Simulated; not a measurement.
## Trial structures of MgTe5: starts and ends

Theory: DFT PBE, scalar-relativistic, plane waves, PAW. Settings: cutoff 420 eV, Γ-centred meshes spaced at most about 0.3 Å⁻¹, and about 0.25 Å⁻¹ or finer for metals (2π included), Gaussian smearing. No spin polarisation in the final relaxations.

Each guess was relaxed in cell and atoms at zero pressure, within the symmetry of its start. These are static total energies at zero pressure. Coordination counts Te atoms around Mg (those within 1.25 times the shortest such distance or 1.15 times the sum of covalent radii, 1.27 where that leaves under three; a plus sign parts nearer from farther groups; the shortest distance is added where it exceeds 1.18 times the sum of covalent radii).

```csv
guess,made from,start group,V start (Å³/atom),end group,V end (Å³/atom),coordination at the end,gap on mesh (eV),E over the lowest end (meV/atom)
1,random cell,P4/mmm,33.5,P4/mmm,36.3,Mg 6,0,0
2,Mg5Pd type,P-62m,36.6,P-62m,30.7,Mg 6,0,170
3,random cell,P-6m2,31.7,?,?,?,?,?
4,NdZn5 type,P6/mmm,32.3,P6/mmm (CaCu5),32.5,Mg 6+12 from 3.7 Å,0,490
5,ErCu5 type,F-43m,29.7,F-43m,30.4,Mg 16 from 3.7 Å,0,530
```

Guess 3 as it starts:

```cif
data_structure
_symmetry_space_group_name_H-M 'P-6m2'
_symmetry_Int_Tables_number 187
_cell_length_a 6.7825
_cell_length_b 6.7825
_cell_length_c 4.7725
_cell_angle_alpha 90.000
_cell_angle_beta 90.000
_cell_angle_gamma 120.000
_cell_volume 190.13
loop_
_atom_site_label
_atom_site_type_symbol
_atom_site_symmetry_multiplicity
_atom_site_Wyckoff_symbol
_atom_site_fract_x
_atom_site_fract_y
_atom_site_fract_z
_atom_site_occupancy
Mg1 Mg 1 f 0.66667 0.33333 0.50000 1
Te1 Te 3 k 0.88049 0.11951 0.50000 1
Te2 Te 1 e 0.66667 0.33333 0.00000 1
Te3 Te 1 c 0.33333 0.66667 0.00000 1
```

Problem. Fill in the missing row: what does this guess relax into, and where does it rank?

Solution. It ends in space group P-6m2 (No. 187), with a = 7.857 Å, c = 5.316 Å, 47.4 Å³/atom and no gap. It lies 0.80 eV/atom over the lowest end, above guess 5 and so the highest of the set. Counting Te atoms around Mg, this end has Mg 5 and the lowest (guess 1) has Mg 6. This end holds Te–Te units of three or more atoms (shortest 2.84 Å); the lowest (guess 1) holds Te–Te bonds in all directions (shortest 3.01 Å).

```xyz
6
Lattice="7.8572 0.0000 0.0000 -3.9286 6.8046 0.0000 0.0000 0.0000 5.3158" Properties=species:S:1:pos:R:3 pbc="T T T"
Mg    3.9286    2.2682    2.6579
Te    6.4374    0.8197    2.6579
Te    3.9286    5.1651    2.6579
Te    1.4198    0.8197    2.6579
Te    3.9286    2.2682    0.0000
Te    0.0000    4.5364    0.0000
```

Energies over the elements count from the elements' standard structures at the same level, with no fitted energy shifts.

Problem. Is the lowest end bound against the elements?

Solution. Yes: its formation energy is −0.15 eV/atom. Whether it is stable depends on the other phases of the system, which aren't compared here.

Spin–orbit coupling, which can matter for Te, is left out. A magnetic state wasn't ruled out in cells without spin, among them F-43m, P-6m2. The reference form of Te is held partly by dispersion forces, which this level lacks. Cells relaxed within their symmetry can be saddle points. A lower structure may well exist outside this small set. Some candidate types were left out of the draw beforehand, so a known form may be missing.

Time and hardware: 5 of the runs behind this (PBE cell relaxation; inputs of 6 atoms) needed 1.8 to 4.3 min of wall time each (median 3.2 min), on one thread of Arm Neoverse V1. Launch command: `dft run input.yaml --threads 1 --pin off --max-ram 2560MiB --backend cpu --events-out ev --progress --plain --runs-dir out`. The hosts were shared, so the times are rough. The program was a development build.
